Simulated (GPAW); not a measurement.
The system is CuO.

```
Cu O
1.0
     3.28802    0.00000    0.00000
    -1.64401    2.84751    0.00000
     0.00000    0.00000    5.38502
Cu O
2 2
Direct
  0.66667 0.33333 0.00000
  0.33333 0.66667 0.50000
  0.66667 0.33333 0.62520
  0.33333 0.66667 0.12520
```

Measurements of this composition are mostly on another form, of space group No. 15.

Base run:

| Quantity | Value |
| --- | --- |
| Program | GPAW 26.7.0 |
| Functional | PBE |
| Potentials or basis | GPAW PAW data sets (gpaw-data 1.2.1) |
| Cutoff | 800 eV |
| Basis | pw |
| k mesh | 9 × 9 × 5 |
| Occupations | fermi-dirac, width 0.05 eV |
| Spin | no spin polarisation |
| Hubbard terms | Cu d U = 2 eV |

Its results: band gap on the k mesh none (metal or under the smearing width); pressure -7.9 GPa.

Problem. After a change of settings the same cell gave: band gap on the k mesh none (metal or under the smearing width); pressure -7.0 GPa. Which change was it?
A. hubbard terms from Cu d U = 2 eV to none
B. hubbard terms from Cu d U = 2 eV to Cu d U = 8 eV
C. hubbard terms from Cu d U = 2 eV to Cu d U = 1 eV

Solution. B.

Caveats: with this Cu data set, volumes or pressures lay over 1.5 % or 2 GPa off other programs in two to four cells of ten; the run has no spin polarisation; U without spin polarisation on a metal has little footing.

Wall time of the runs with 4 atoms in the input: PBE+U single point (7 runs), 1.9 to 2.5 min each; PBE single point, 2 min. They ran on one thread of Intel Xeon Platinum 8259CL (Skylake/Cascade Lake). This isn't a like-for-like benchmark. The hosts were shared with other jobs, which can slow a run.
